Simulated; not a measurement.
## Sc2Al3N5: competing structures

Method: DFT PBE, scalar-relativistic, plane waves, PAW. Settings: cutoff 420 eV, Γ-centred meshes spaced at most about 0.3 Å⁻¹ (2π included), Gaussian smearing. No spin polarisation.

Energies over the elements count from the elements' standard structures at the same level (N₂ as a molecule), with no fitted energy shifts.

Temperature and zero-point effects are left out. The comparison covers the computed candidates alone. Kohn–Sham gaps at this level usually fall short of measured ones.

Invented guesses were relaxed alike, and ends that match in structure were merged. ΔE counts from the first row. Coordination counts N atoms around Al and Sc (those within 1.25 times the shortest such distance or 1.15 times the sum of covalent radii, 1.27 where that leaves under three; a plus sign parts nearer from farther groups; a slash parts the counts of unlike sites). The ends were matched against large subsets of the Crystallography Open Database and the Materials Project, so a missing match doesn't prove that a structure is unreported.

```tsv
#	reached from	type and space group	atoms	Å³/atom	coordination	ΔE (meV/atom)	gap on mesh (eV)	in databases
1	Sc and Al ordered on rock salt sites	R-3m (No. 166)	10	9.7	Sc 6, Al 6	0	0.93	no match
2	Sc and Al ordered on rock salt sites	I4/mmm (No. 139)	10	9.8	Sc 6, Al 2+4/6	12	0.30	no match
3	Sc and Al ordered on rock salt sites	I4/mmm (No. 139)	10	9.8	Sc 6, Al 1+5/6	62	0.74	no match
```

The lowest: Space group R-3m (No. 166), trigonal, a = 3.020 Å, c = 36.742 Å. Sc has 6 N at 2.20 Å, 6 Sc at 3.02 Å and 6 Al at 3.03 Å; Al on a site of symmetry 3m is surrounded by 6 N at 2.08–2.10 Å, 9 Al at 2.92–3.02 Å and 3 Sc at 3.03 Å; around Al on a site of symmetry -3m lie 6 N at 2.08 Å, 6 Al at 3.02 Å and 6 Sc at 3.03 Å; around N on a site of symmetry 3m lie 3 Al at 2.08 Å and 3 Sc at 2.20 Å; N on a second site of symmetry 3m has 3 Al at 2.08 Å and 3 Sc at 2.20 Å; 1 more site not described. Its energy over the elements is −1.392 eV/atom. It lies below the elements, which doesn't yet make it stable against other compounds or structures. An observed structure of this formula, if there is one, may be missing.

```
CELL_PARAMETERS angstrom
1.51007 0.87184 12.24718
-1.51007 0.87184 12.24718
0.00000 -1.74368 12.24718
ATOMIC_POSITIONS crystal
Sc 0.90076 0.90076 0.90076
Sc 0.09924 0.09924 0.09924
Al 0.30145 0.30145 0.30145
Al 0.50000 0.50000 0.50000
Al 0.69855 0.69855 0.69855
N 0.60389 0.60389 0.60389
N 0.19771 0.19771 0.19771
N 0.80229 0.80229 0.80229
N 0.39611 0.39611 0.39611
N 0.00000 0.00000 0.00000
```

The second: Space group I4/mmm (No. 139), tetragonal, a = 3.057 Å, c = 21.016 Å. Sc has 5 N at 2.15–2.16 Å, 1 N at 2.35 Å, 4 Al at 3.03 Å and 8 Sc at 3.06–3.18 Å; around Al on a site of symmetry 4mm lie 1 N at 1.97 Å, 5 N at 2.10–2.16 Å, 8 Al at 2.92–3.06 Å and 4 Sc at 3.03 Å; Al on a site of symmetry 4/mmm has 2 N at 1.94 Å and 4 N at 2.16 Å; N on a site of symmetry 4mm has 1 Al at 2.10 Å, 4 Sc at 2.16 Å and 1 Sc at 2.35 Å; 2 more sites not described. Counting N atoms around Al and Sc, the first has Sc 6, Al 6 and the second has Sc 6, Al 2+4/6. Cells relaxed within their symmetry can be saddle points.

```cif
data_structure
_symmetry_space_group_name_H-M 'I4/mmm'
_symmetry_Int_Tables_number 139
_cell_length_a 3.0569
_cell_length_b 3.0569
_cell_length_c 21.0159
_cell_angle_alpha 90.000
_cell_angle_beta 90.000
_cell_angle_gamma 90.000
_cell_volume 196.38
loop_
_atom_site_label
_atom_site_type_symbol
_atom_site_symmetry_multiplicity
_atom_site_Wyckoff_symbol
_atom_site_fract_x
_atom_site_fract_y
_atom_site_fract_z
_atom_site_occupancy
Sc1 Sc 4 e 0.00000 0.00000 0.30547 1
Al1 Al 4 e 0.50000 0.50000 0.40631 1
Al2 Al 2 b 0.50000 0.50000 0.00000 1
N1 N 4 e 0.50000 0.50000 0.30641 1
N2 N 4 e 0.50000 0.50000 0.09218 1
N3 N 2 a 0.00000 0.00000 0.00000 1
```

Some structure types and database cells were kept out of the candidates from the start, so a known form may be missing.
